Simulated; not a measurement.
Geometry optimisation: input, command and trajectory.

```yaml
crystal:
  lattice:
    - [4.7547549146, 0.0, 0.0]
    - [0.0, 4.7547549146, 0.0]
    - [0.0, 0.0, 4.7547549146]
  atoms:
    - { symbol: Zr, position: [0.0, 0.0, 0.0] }
    - { symbol: Se, position: [0.5, 0.0, 0.0] }
    - { symbol: Se, position: [0.0, 0.5, 0.0] }
    - { symbol: Se, position: [0.0, 0.0, 0.5] }
basis:
  ecutwfc: 420
kpoints:
  mp_grid: { grid: [4, 4, 4] }
hamiltonian:
  xc: pbe
scf:
  occupations: { method: gaussian, width: 0.1 }
  lower_state_search: "off"
output:
  forces: true
  stress: true
  eigenvalues: true
relax:
  adjacent_minimum: "off"
  f_tol: 0.04
  max_steps: 70
  cell: { stress_tol: 0.4 }
```

```bash
dft run input.yaml --threads 1 --pin off --max-ram 2560MiB --backend cpu --events-out ev --progress --plain --runs-dir out
```

Theory: DFT PBE, scalar-relativistic, plane waves, PAW.

Of 6 frames 6 are shown, positions in Å and forces in eV/Å; the SCF threshold varies from step to step. Steps run on the plane waves of an earlier cell, with a Pulay correction in the pressure. The basis is chosen afresh for the last frame, the zero of the energies, and at times for earlier ones too; energy and pressure step there, also at an unchanged geometry.

```xyz
4
Lattice="4.7548 0.0000 0.0000 0.0000 4.7548 0.0000 0.0000 0.0000 4.7548" Properties=species:S:1:pos:R:3:forces:R:3 pbc="T T T" step=1 free_energy_over_end_meV_per_atom=579.12 pressure_GPa=25.77
Zr    0.0000    0.0000    0.0000    0.0000    0.0000    0.0000
Se    2.3774    0.0000    0.0000    0.0000    0.0000    0.0000
Se    0.0000    2.3774    0.0000    0.0000    0.0000    0.0000
Se    0.0000    0.0000    2.3774    0.0000    0.0000    0.0000
4
Lattice="4.9865 0.0000 0.0000 0.0000 4.9865 0.0000 0.0000 0.0000 4.9865" Properties=species:S:1:pos:R:3:forces:R:3 pbc="T T T" step=2 free_energy_over_end_meV_per_atom=139.97 pressure_GPa=10.02
Zr    0.0000    0.0000    0.0000    0.0000    0.0000    0.0000
Se    2.4933    0.0000    0.0000    0.0000    0.0000    0.0000
Se    0.0000    2.4933    0.0000    0.0000    0.0000    0.0000
Se    0.0000    0.0000    2.4933    0.0000    0.0000    0.0000
4
Lattice="5.1597 0.0000 0.0000 0.0000 5.1597 0.0000 0.0000 0.0000 5.1597" Properties=species:S:1:pos:R:3:forces:R:3 pbc="T T T" step=3 free_energy_over_end_meV_per_atom=14.73 pressure_GPa=2.60
Zr    0.0000    0.0000    0.0000    0.0000    0.0000    0.0000
Se    2.5799    0.0000    0.0000    0.0000    0.0000    0.0000
Se    0.0000    2.5799    0.0000    0.0000    0.0000    0.0000
Se    0.0000    0.0000    2.5799    0.0000    0.0000    0.0000
4
Lattice="5.2262 0.0000 0.0000 0.0000 5.2262 0.0000 0.0000 0.0000 5.2262" Properties=species:S:1:pos:R:3:forces:R:3 pbc="T T T" step=4 free_energy_over_end_meV_per_atom=2.37 pressure_GPa=0.45
Zr    0.0000    0.0000    0.0000    0.0000    0.0000    0.0000
Se    2.6131    0.0000    0.0000    0.0000    0.0000    0.0000
Se    0.0000    2.6131    0.0000    0.0000    0.0000    0.0000
Se    0.0000    0.0000    2.6131    0.0000    0.0000    0.0000
4
Lattice="5.2417 0.0000 0.0000 0.0000 5.2417 0.0000 0.0000 0.0000 5.2417" Properties=species:S:1:pos:R:3:forces:R:3 pbc="T T T" step=5 free_energy_over_end_meV_per_atom=1.95 pressure_GPa=0.00
Zr    0.0000    0.0000    0.0000    0.0000    0.0000    0.0000
Se    2.6208    0.0000    0.0000    0.0000    0.0000    0.0000
Se    0.0000    2.6208    0.0000    0.0000    0.0000    0.0000
Se    0.0000    0.0000    2.6208    0.0000    0.0000    0.0000
4
Lattice="5.2417 0.0000 0.0000 0.0000 5.2417 0.0000 0.0000 0.0000 5.2417" Properties=species:S:1:pos:R:3:forces:R:3 pbc="T T T" step=6 free_energy_over_end_meV_per_atom=0.00 pressure_GPa=0.08
Zr    0.0000    0.0000    0.0000    0.0000    0.0000    0.0000
Se    2.6208    0.0000    0.0000    0.0000    0.0000    0.0000
Se    0.0000    2.6208    0.0000    0.0000    0.0000    0.0000
Se    0.0000    0.0000    2.6208    0.0000    0.0000    0.0000
```

The start puts this composition into another compound's structure type, which needn't suit it. The cell swells from 26.9 to 36.0 Å³ an atom, so the end can be far from any stable crystal. At the end the space group is Pm-3m (tolerance 0.05 Å).

It took 9.2 s on 1 thread of Intel(R) Xeon(R) 6975P-C (Granite Rapids), with other jobs on the host, peak memory 0.46 GiB.

The k mesh is coarse.